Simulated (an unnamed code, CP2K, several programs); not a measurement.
Energy against volume for Rb2ClF as one 4-atom ordering (R-3m) on the rocksalt lattice, at fixed shape and fractional coordinates, computed by several methods (PBE and r2SCAN, where shown, with plane waves in the unnamed code); the cell shown is that of r2SCAN. With free coordinates or axes held, a curve is too stiff, and on another method's shape its minimum isn't the method's own volume. It is trigonal, R-3m (No. 166); conventional cell a = 4.295 Å, c = 21.400 Å, 28.49 Å³ an atom. F is surrounded by 6 Rb at 2.90 Å; Cl is surrounded by 6 Rb at 3.23 Å; Rb is surrounded by 3 F at 2.90 Å and 3 Cl at 3.23 Å. No spin polarisation. The prototype was imposed, so other structures may be more stable. Energies count from each curve's lowest point; fits are third-order Birch-Murnaghan.

```cif
data_structure
_symmetry_space_group_name_H-M 'P 1'
_symmetry_Int_Tables_number 1
_cell_length_a 7.5521
_cell_length_b 7.5521
_cell_length_c 7.5521
_cell_angle_alpha 33.042
_cell_angle_beta 33.042
_cell_angle_gamma 33.042
_cell_volume 113.97
loop_
_atom_site_label
_atom_site_type_symbol
_atom_site_fract_x
_atom_site_fract_y
_atom_site_fract_z
_atom_site_occupancy
F1 F 0.00000 0.00000 0.00000 1
Cl1 Cl 0.50000 0.50000 0.50000 1
Rb1 Rb 0.26339 0.26339 0.26339 1
Rb2 Rb 0.73661 0.73661 0.73661 1
```

PBE/DZVP (CP2K), on the shape of the cell shown:
```csv
V (Å³/atom),E (meV/atom)
25.072,71.92
26.782,27.82
28.491,6.06
30.201,0.00
31.910,5.26
```
V₀ = 30.16 Å³ an atom and B₀ = 19 GPa.

PBE/SZV (CP2K), on the shape of the cell shown:
```tsv
V (Å³/atom)	E (meV/atom)
25.072	151.86
26.782	75.31
28.491	29.96
30.201	6.90
31.910	0.00
```
The lowest point is an end point, so the minimum isn't bracketed.

**Question.** PBE, on the shape of its own relaxed cell, gives
```
V (Å³/atom)  E (meV/atom)
     28.185          7.05
     29.085          1.66
     29.984          0.00
     30.884          1.46
     31.783          5.51
```
What equilibrium volume and bulk modulus follow?

**Answer.** V₀ = 29.99 Å³ an atom and B₀ = 18 GPa.

light PBE (260 eV, its own mesh), on the shape of the cell shown:
```
V (Å³/atom)  E (meV/atom)
     26.212         30.12
     27.352          7.51
     28.491          0.00
     29.631          2.08
     30.771          3.02
     31.910          2.79
```
The points scatter about a smooth fit, as a low cutoff and a light mesh can make them, so no fit is quoted.

r2SCAN, on the shape of its own relaxed cell:
```
V (Å³/atom)  E (meV/atom)
     26.782          7.89
     27.637          1.80
     28.491          0.00
     29.346          1.77
     30.201          6.52
```
V₀ = 28.47 Å³ an atom and B₀ = 22 GPa.

Wall time of the runs with 4 atoms in the input, where recorded: PBE single point in the unnamed code (11 runs), 0.58 to 2.5 s each; r2SCAN single point in the unnamed code (5 runs), 6.4 to 7 s each. They ran on 2 threads of Arm Neoverse V1. The times give a sense of scale, and aren't a controlled comparison. The hosts were shared, and the unnamed code was a development build.
